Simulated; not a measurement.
YSe in the zincblende structure

Computed with an electronic-structure code (plane waves, PAW, 420 eV cutoff): PBE, scalar-relativistic, no spin polarisation, 6×6×6 k-mesh, Gaussian smearing of 0.05 eV; PAW files: the program's generated set soft_2.

```
CELL_PARAMETERS angstrom
0.00000 6.39609 6.39609
6.39609 0.00000 6.39609
3.19805 3.19805 0.00000
ATOMIC_POSITIONS crystal
Y 0.00000 0.00000 0.00000
Se 0.12500 0.12500 0.25000
Y 0.00000 0.50000 0.00000
Se 0.12500 0.62500 0.25000
Y 0.50000 0.00000 0.00000
Se 0.62500 0.12500 0.25000
Y 0.50000 0.50000 0.00000
Se 0.62500 0.62500 0.25000
```

The start was a prototype's sites filled with these elements. The Crystallography Open Database lists the compound in space group Fm-3m (rock salt), so this is a trial structure.

The cell above (space group F-43m at a tolerance of 0.05 Å) comes from a relaxation within its symmetry on a finer mesh. All atoms were then moved at random (spread 0.10 Å) and the cell was relaxed without symmetry.

**Question.** What does it relax into?

**Answer.** It returns: the energy ends within 0.1 meV/atom of the undisturbed cell and space group F-43m is found again (tolerance 0.05 Å). The test covers only distortions that fit this cell.

The k-mesh is coarse, so small energy differences aren't converged.

Wall times with 8 atoms in the input, where recorded: PBE single point, 34 s; PBE cell relaxation, 12 min. They ran on 2 threads of Arm Neoverse V2. Launch command: `dft run input.yaml --threads 2 --pin off --max-ram 2662MiB --backend cpu --events-out ev --progress --plain --runs-dir out`. This isn't a like-for-like benchmark. The hosts were shared with other jobs. The program was a development build.
